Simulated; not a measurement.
Trial structures of NdP2: starts and ends

Method: DFT PBE, scalar-relativistic, plane waves, PAW, and for the lanthanide a 4f-in-core norm-conserving potential. All cells share a 660 eV cutoff and Γ-centred k meshes spaced at most about 0.3 Å⁻¹ (about 0.25 or finer for metals, 2π included). No spin polarisation in the final relaxations.

Each guess was relaxed in cell and atoms at zero pressure, within the symmetry of its start. These are static total energies at zero pressure. Coordination counts P atoms around Nd (those within 1.25 times the shortest such distance or 1.15 times the sum of covalent radii, 1.27 where that leaves under three; a plus sign parts nearer from farther groups).

```
guess    made from  start group  V start (Å³/atom)              end group  V end (Å³/atom)  coordination at the end  gap on mesh (eV)  E over the lowest end (meV/atom)
    1  random cell       P6/mmm               25.8                 P6/mmm             30.3                     Nd 2                 0                              1085
    2   AlRe2 type       I4/mmm               19.8  I4/mmm (MoSi2 (C11b))             19.6                   Nd 2+8                 0                               272
    3  random cell       I4/mmm               25.7                 I4/mmm             24.1                     Nd 8                 0                                76
    4  random cell       I4/mmm               23.5          I4/mmm (CaC2)             22.6                    Nd 10                 0                                27
    5  random cell       P4/mmm               26.9                 P4/mmm             32.5                     Nd 2                 0                              1216
    6    GdH2 type        Fm-3m               19.8                      ?                ?                        ?                 ?                                 ?
    7   NaHg2 type       P6/mmm               21.7          P6/mmm (AlB2)             20.1                    Nd 12                 0                                 0
```

Guess 6 as it starts:

Space group Fm-3m (No. 225). a = 6.192 Å, b = 6.192 Å, c = 6.192 Å, α = 90.00°, β = 90.00°, γ = 90.00°
```tsv
atom	site	symmetry	x	y	z
Nd	4a	m-3m	0.0000	0.0000	0.0000
P	8c	-43m	0.2500	0.7500	0.7500
```

Q: Fill in the missing row: what does this guess relax into, and where does it rank?

A: It ends in the fluorite type, space group Fm-3m (No. 225), with a = 6.744 Å, 25.6 Å³/atom and no gap. It lies 0.56 eV/atom over the lowest end, above guess 2 and below guess 1. Counting P atoms around Nd, this end has Nd 8 and the lowest (guess 7) has Nd 12. The lowest (guess 7) holds P–P nets (shortest 2.44 Å); in this end the shortest P–P distance is 3.37 Å.

```
Nd P
1.0
     0.00000    3.37212    3.37212
     3.37212    0.00000    3.37212
     3.37212    3.37212    0.00000
Nd P
1 2
Direct
  0.00000 0.00000 0.00000
  0.25000 0.25000 0.25000
  0.75000 0.75000 0.75000
```

Formation energies are uncorrected and refer to the elements' standard structures at the same level. The references include black phosphorus.

Q: Is the lowest end bound against the elements?

A: Yes: its formation energy is −0.81 eV/atom. A negative formation energy is needed for stability but isn't enough: competing phases decide.

In P6/mmm at 20.1 Å³/atom, I4/mmm at 22.6 Å³/atom, I4/mmm at 24.1 Å³/atom, I4/mmm at 19.6 Å³/atom, Fm-3m and others an odd number of valence electrons (the lanthanide is held trivalent, its 4f shell in the core) allows no gap without spin; another valence of the lanthanide, a larger cell or a magnetic state could open one. The reference form of P is held partly by dispersion forces, which this level lacks. Cells relaxed within their symmetry can be saddle points. A lower structure may well exist outside this small set. Some candidate types were left out of the draw beforehand, so a known form may be missing.

The lanthanide is trivalent by construction, without f bands, f moments or other valences. The reference runs of the other elements, and any phases without the lanthanide, used 420 eV, which shifts energies against them by under 10 meV/atom. The lanthanide's reference is the lowest of its hcp, dhcp and fcc cells.

Cost: 7 of the runs behind this (PBE cell relaxation; inputs of 3 atoms) took 2.3 to 11 min of wall time each (median 4.9 min), on one thread of Intel Xeon at 2.5 GHz (Skylake/Cascade Lake). Launch command: `dft run input.yaml --threads 1 --pin off --max-ram 2560MiB --backend cpu --events-out ev --progress --plain --runs-dir out`. The hosts were shared, and the program was a development build.
